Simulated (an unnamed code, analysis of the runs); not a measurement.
# A homologous series of junctions, from (GeH2)2 chain with nitrile ends, between Au (111) faces with adatoms, part 2 of 6

Wanted: G and thermopower along the series, and a fit against length.

unnamed code; DFT PBE, plane waves, PAW; relaxation of a junction, electrodes held but for their tips (the session's first sound run).

So far. Step 2 (Relaxation of the scattering region, 57 atoms, molecule …): The largest force component on a free atom ends at 0.016 eV/Å, under the limit of 0.05. The apex atoms end 11.62 Å apart, and their nearest bridge atoms lie at 2.10 Å (Au–N) and 2.10 Å (Au–N).

## 3. Transmission, 57 atoms, molecule oligogermane 2, nitrile ends, units 2

This step: DFT PBE, plane waves, PAW; transmission of a junction between electrodes (unnamed code).

The cell is now read as a scatterer between two semi-infinite leads, named by two sites one period apart. The scattering states in its self-consistent potential are matched to the leads' states at each energy. A mesh across the current samples the surface zone of the faces.

The input, input.yaml:

```yaml
crystal:
  lattice:
    - [8.8246926292, 0.0, 0.0]
    - [4.4123463146, 7.6424079975, 0.0]
    - [0.0, 0.0, 25.6189801643]
  atoms:
    - { symbol: Au, position: [0.833333333, 0.833333333, 0.0] }
    - { symbol: Au, position: [0.833333333, 0.166666667, 0.0] }
    - { symbol: Au, position: [0.833333333, 0.5, 0.0] }
    - { symbol: Au, position: [0.166666667, 0.833333333, 0.0] }
    - { symbol: Au, position: [0.166666667, 0.166666667, 0.0] }
    - { symbol: Au, position: [0.166666667, 0.5, 0.0] }
    - { symbol: Au, position: [0.5, 0.833333333, 0.0] }
    - { symbol: Au, position: [0.5, 0.166666667, 0.0] }
    - { symbol: Au, position: [0.5, 0.5, 0.0] }
    - { symbol: Au, position: [0.944444444, 0.944444444, 0.093749911] }
    - { symbol: Au, position: [0.944444444, 0.277777778, 0.093749911] }
    - { symbol: Au, position: [0.944444444, 0.611111111, 0.093749911] }
    - { symbol: Au, position: [0.277777778, 0.944444444, 0.093749911] }
    - { symbol: Au, position: [0.277777778, 0.277777778, 0.093749911] }
    - { symbol: Au, position: [0.277777778, 0.611111111, 0.093749911] }
    - { symbol: Au, position: [0.611111111, 0.944444444, 0.093749911] }
    - { symbol: Au, position: [0.611111111, 0.277777778, 0.093749911] }
    - { symbol: Au, position: [0.611111111, 0.611111111, 0.093749911] }
    - { symbol: Au, position: [0.055555556, 0.055555556, 0.187499823] }
    - { symbol: Au, position: [0.055555556, 0.388888889, 0.187499823] }
    - { symbol: Au, position: [0.055555556, 0.722222222, 0.187499823] }
    - { symbol: Au, position: [0.388888889, 0.055555556, 0.187499823] }
    - { symbol: Au, position: [0.388888889, 0.388888889, 0.187499823] }
    - { symbol: Au, position: [0.388888889, 0.722222222, 0.187499823] }
    - { symbol: Au, position: [0.722222222, 0.055555556, 0.187499823] }
    - { symbol: Au, position: [0.722222222, 0.388888889, 0.187499823] }
    - { symbol: Au, position: [0.722222222, 0.722222222, 0.187499823] }
    - { symbol: Au, position: [0.4999933491, 0.4999007803, 0.2733035401] }
    - { symbol: "N", position: [0.4894679563, 0.5001122675, 0.3552109662] }
    - { symbol: C, position: [0.4534482949, 0.5001094307, 0.3991249269] }
    - { symbol: Ge, position: [0.3885017509, 0.5001345898, 0.4713253448] }
    - { symbol: Ge, position: [0.6114982491, 0.4998654102, 0.5286746552] }
    - { symbol: C, position: [0.5465517051, 0.4998905693, 0.6008750731] }
    - { symbol: "N", position: [0.5105320437, 0.4998877325, 0.6447890338] }
    - { symbol: H, position: [0.2105758541, 0.6668145058, 0.4781985256] }
    - { symbol: H, position: [0.3764908368, 0.3338648689, 0.4781672388] }
    - { symbol: H, position: [0.7894241459, 0.3331854942, 0.5218014744] }
    - { symbol: H, position: [0.6235091632, 0.6661351311, 0.5218327612] }
    - { symbol: Au, position: [0.5000066509, 0.5000992197, 0.7266964599] }
    - { symbol: Au, position: [0.277777778, 0.277777778, 0.812500177] }
    - { symbol: Au, position: [0.277777778, 0.611111111, 0.812500177] }
    - { symbol: Au, position: [0.277777778, 0.944444444, 0.812500177] }
    - { symbol: Au, position: [0.611111111, 0.277777778, 0.812500177] }
    - { symbol: Au, position: [0.611111111, 0.611111111, 0.812500177] }
    - { symbol: Au, position: [0.611111111, 0.944444444, 0.812500177] }
    - { symbol: Au, position: [0.944444444, 0.277777778, 0.812500177] }
    - { symbol: Au, position: [0.944444444, 0.611111111, 0.812500177] }
    - { symbol: Au, position: [0.944444444, 0.944444444, 0.812500177] }
    - { symbol: Au, position: [0.388888889, 0.388888889, 0.906250089] }
    - { symbol: Au, position: [0.388888889, 0.722222222, 0.906250089] }
    - { symbol: Au, position: [0.388888889, 0.055555556, 0.906250089] }
    - { symbol: Au, position: [0.722222222, 0.388888889, 0.906250089] }
    - { symbol: Au, position: [0.722222222, 0.722222222, 0.906250089] }
    - { symbol: Au, position: [0.722222222, 0.055555556, 0.906250089] }
    - { symbol: Au, position: [0.055555556, 0.388888889, 0.906250089] }
    - { symbol: Au, position: [0.055555556, 0.722222222, 0.906250089] }
    - { symbol: Au, position: [0.055555556, 0.055555556, 0.906250089] }
kpoints:
  mp_grid: { grid: [4, 4, 1] }
scf:
  occupations: { method: fermi_dirac, width: 0.1 }
hamiltonian:
  xc: pbe
output:
  transmission: { leads: [[48, 8]], e_range: [-0.7, 0.7], de: 0.035, kmesh: [4, 4] }
  dos: { projected: true, e_range: [-5, 4] }
  write_potential: true
  write_density: true
  volumetric_format: npy
```

Run with:

```bash
$ dft run input.yaml --threads 16 --pin off --max-ram 61440MiB --backend cuda --events-out ev --progress --plain --runs-dir out --max-vram 78GiB
```

Numbers of over 12 decimals in the logs are rounded to 6 here.

Output:

```text
[...]
Crystal: 57 atoms, lattice volume = 1727.793 Å³
Basis set: ecut = 420 eV, 33715 PW (Γ)
Bands: 566, of which v1, the nominal top of the filled ones, is band 472 counted from 1 (471 counted from 0)
Symmetry: 2 space group operations
[...]
k-points: 10 of 16
[...]
SCF iter   1: F=—  HF=-627932.532667 eV  |F-HF|=—  |Δ(HF+E_count)|=         —  Δρ=3.61e-3  dr2=2.84e0  ethr=1.77e-3  ⟨swp⟩=6.0  Hψ=21208  notcnv=0  defer=277
[...]
SCF iter   6: F=—  HF=-627931.927065 eV  |F-HF|=—  |Δ(HF+E_count)|=   4.74e-2  Δρ=8.64e-4  dr2=2.71e-1  ethr=3.96e-5  ⟨swp⟩=1.7  Hψ=6413  notcnv=0  defer=591
[...]
SCF iter  12: F=—  HF=-627931.860071 eV  |F-HF|=—  |Δ(HF+E_count)|=   3.34e-4  Δρ=8.14e-6  dr2=1.16e-5  ethr=3.25e-8  ⟨swp⟩=2.0  Hψ=7871  notcnv=0  defer=581
[...]
SCF iter  14: F=-627931.875066 eV  HF=-627931.875066 eV  |F-HF|=0.00e0  |Δ(HF+E_count)|=   7.24e-8  Δρ=4.23e-7  dr2=3.19e-9  ethr=1.06e-11  ⟨swp⟩=10.3  Hψ=22508  notcnv=0
SCF 1 converged in 14 iterations: F = -627931.875066 eV  dr2 = 3.19e-9
[...]
transmission: 38 of 380 steps passed
transmission: 76 of 380 steps passed
transmission: 120 of 380 steps passed
[...]
SCF converged after 14 iterations
[...]
--- Transmission ---
  basis      : 595 plane waves across, 38 finite elements along
  points     : 10, standing for a mesh of 4 x 4
  on the GPU : 10 of these points
  filling    : by the input's occupations and mesh, since the crystals that have channels conduct as metals do. If one of these is a semiconductor, that mesh has misplaced its level
  energies   : 41 from -0.700000 to 0.700000 eV about the Fermi level, 0.035000 eV apart; the leads are filled to 0.000000 eV, and channels, transmission and decay are at 0.000000 eV
  crystal 0  : Au9, at the sites [48, 8], period 2.4018 Å, over 12.01 Å; its Hamiltonian steps by up to 35.7 meV: too much for a lead, lay more layers or, if its atoms are ordered, name the step of that order
    offset         : up to 0.0000 Å between an atom of the period and one for which it stands
    filled         : 47.0 meV under the level at which it is neutral
    channels       : 7.687500e0 a spin
    conductance    : 8.7884e14 S/m² at 300 K; may be off by some 0.0 % by where its bands' edges are placed, 11.7 % from the k-mesh, 0.0 % from the distance to neutral
  junction   : crystal 0 to crystal 0, 0.50 to 23.72 Å
    transmission   : 2.792741e-3 a spin
    conductance    : 3.4677e11 S/m² at 300 K (3.1106e11 on every other point, 3.5002e11 on every other energy)
    error estimate : 0.9 % from the energy spacing and 11.0 % from band edges of the leads and from resonances (wavevectors taken as independent; lower de), 17.3 % from the k-mesh, 58.6 % from the steps of its leads' Hamiltonians or their offsets (lay more layers), 29.4 % from the distance to neutral
    resistance     : 2.8826e0 Ω µm² beyond half of each lead's own
```

Wall time 3.2 min (1 × NVIDIA GB200 with 16 threads of Arm Neoverse V2, shared host); peak memory 15 GiB.

Numbers from this step:

* energy at zero smearing: -627931.6107 eV
* transmission at the energy nearest the Fermi level, one spin: 0.002793
* step of the lead's Hamiltonian: 35.7 meV
* conductance of the junction: 0.003018 G₀
* conductance of the bulk lead, a 3×3 cell, mean over the mesh: 7.650 G₀
* channels of the bulk lead, one spin, mean over the mesh: 7.688

The transmission, one spin by energy, zero at the Fermi level:

energy (eV), log10 transmission, one spin and a bar from the least value:
```
   -0.700       -3.5 
   -0.630       -3.5 #
   -0.560       -3.4 #
   -0.490       -3.3 ##
   -0.420       -3.2 ###
   -0.350       -3.2 ###
   -0.315       -3.2 ###
   -0.245       -3.0 #####
   -0.175       -2.8 ######
   -0.105       -2.8 #######
   -0.035       -2.6 ########
    0.000       -2.6 #########
    0.035       -2.5 #########
    0.105       -2.3 ###########
    0.175       -2.1 #############
    0.245       -1.8 ###############
    0.315       -1.5 ##################
    0.350       -1.2 ####################
    0.420       -0.6 #########################
    0.490       -0.1 ##############################
    0.560       -0.4 ###########################
    0.630       -0.9 #######################
    0.700       -1.0 ######################
```

Table of open channels of the lead, one spin by energy, zero at the Fermi level:

```
energy (eV)  open channels of the lead, one spin
     -0.700                                 5.69
     -0.665                                 5.69
     -0.595                                 5.81
     -0.560                                 5.81
     -0.490                                 5.81
     -0.455                                 5.81
     -0.420                                 5.81
     -0.350                                 6.56
     -0.315                                 6.44
     -0.280                                 6.44
     -0.210                                 7.69
     -0.175                                 7.44
     -0.105                                 7.69
     -0.070                                 7.69
     -0.035                                 7.69
      0.000                                 7.69
      0.035                                 7.69
      0.070                                 7.69
      0.105                                 7.44
      0.175                                 7.69
      0.210                                 7.69
      0.280                                 7.31
      0.315                                 7.31
      0.350                                 7.31
      0.420                                 7.31
      0.455                                 7.31
      0.490                                 7.31
      0.560                                 7.31
      0.595                                 7.31
      0.665                                 7.31
      0.700                                 7.31
```

Planar mean of the electrostatic potential energy, less the Fermi level against z:

```
z (Å)  planar mean of the electrostatic potential energy, less the Fermi level (eV)
    0                                                                         -16.2
    1                                                                        0.0514
    2                                                                         -12.6
    3                                                                         -8.27
    4                                                                         -3.02
    5                                                                         -15.1
    6                                                                          2.50
    7                                                                          2.42
    8                                                                          3.84
    9                                                                          2.67
   10                                                                          2.13
   11                                                                          2.15
   12                                                                        0.0426
   13                                                                         0.238
   14                                                                         0.947
   15                                                                          2.04
   16                                                                          2.70
   17                                                                          3.41
   18                                                                          3.13
   19                                                                          2.69
   20                                                                         -2.55
   21                                                                         -15.2
   22                                                                         0.887
   23                                                                         -15.1
   24                                                                         -3.70
   25                                                                         -7.67
```

By hand: the program gives 3.4677 × 10^11 S/m² over the cell's cross-section of 67.44 Å² = 6.744 × 10^-19 m², so one cell conducts 2.339 × 10^-7 S. Divided by G0 = 2e²/h = 7.748 × 10^-5 S this is 0.00302 G0, a resistance of 4276 kΩ.

The conductance is 0.00302 G₀. The value hangs on where a semilocal functional puts the molecule's levels, which is known only roughly. The lead's Hamiltonian steps by 35.7 meV, which the program calls too much for a lead. The largest term of the program's error estimate is 59 %, from the steps of its leads' Hamiltonians or their offsets.

## 4. Conductance and thermopower from T(E), 57 atoms

This step: Landauer integrals over the computed T(E), interpolated linearly between its energies (analysis of the runs above).

Conductance and thermopower are moments of T(E) over the thermal window; sliding the window along E stands for a gate that leaves T(E) rigid.

Numbers from this step:

```
conductance at 300 K, interpolated from T(E) : 0.002955 G₀
thermopower at 300 K                         : -38.30 μV/K
Lorenz number over L0                        : 1.135
```

T(E) held rigid; rough near sharp steps of T(E). Table of conductance at 300 K by shift of the leads' level:

```
shift of the leads' level (eV)  conductance at 300 K (G₀)
                        -0.350                     7.0e-4
                        -0.300                     8.1e-4
                        -0.250                     1.0e-3
                        -0.200                    0.00125
                        -0.150                    0.00154
                        -0.100                    0.00192
                        -0.050                    0.00238
                         0.000                    0.00296
                         0.050                    0.00394
                         0.100                    0.00560
                         0.150                    0.00816
                         0.200                     0.0128
                         0.250                     0.0217
                         0.300                     0.0413
                         0.350                     0.0930
```

T(E) held rigid; rough near sharp steps of T(E). The thermopower at 300 K by shift of the leads' level:

```
shift of the leads' level (eV)  thermopower at 300 K (μV/K)
                        -0.350                        -18.6
                        -0.300                        -27.1
                        -0.250                        -32.6
                        -0.200                        -32.4
                        -0.150                        -30.8
                        -0.100                        -32.9
                        -0.050                        -31.8
                         0.000                        -38.3
                         0.050                        -49.8
                         0.100                        -55.6
                         0.150                        -65.2
                         0.200                        -80.3
                         0.250                        -99.2
                         0.300                         -126
                         0.350                         -140
```

The two levels move by half the bias each and T(E) is held rigid. Current from the zero-bias T(E) against bias:

```
bias (V)  current from the zero-bias T(E) (μA)
   0.000                                     0
   0.100                                0.0234
   0.200                                  0.05
   0.300                                0.0829
   0.400                                 0.128
   0.500                                 0.197
   0.600                                 0.317
   0.700                                 0.564
   0.800                                  1.15
```

By hand, Mott's formula: S = −(π²k²T/3e) d ln T/dE, and π²k²T/3e = 7.33 μV/K × eV at 300 K. The computed T is 0.00228 at -0.070 eV and 0.00419 at +0.070 eV, so d ln T/dE ≈ 4.36 per eV and S ≈ -32.0 μV/K, against -38.3 from the integrals.

The thermopower is -38.3 μV/K. The Lorenz ratio is 1.13, where the Wiedemann-Franz law gives 1. These values rest on a semilocal level alignment and on the mesh across the current. Moving the level by up to 0.1 eV either way gives -56 to -32 μV/K.

[end of part 2 of 6]

[Logs are printed without paths, hosts, clocks, repeated set-up lines and the standing remarks that a program may print on its own settings, such as how far it seeks lower states.]

[Hosts, paths, dates, database ids (printed as entryN), source tags and the programs' standing remarks are cut or masked in the printed files.]
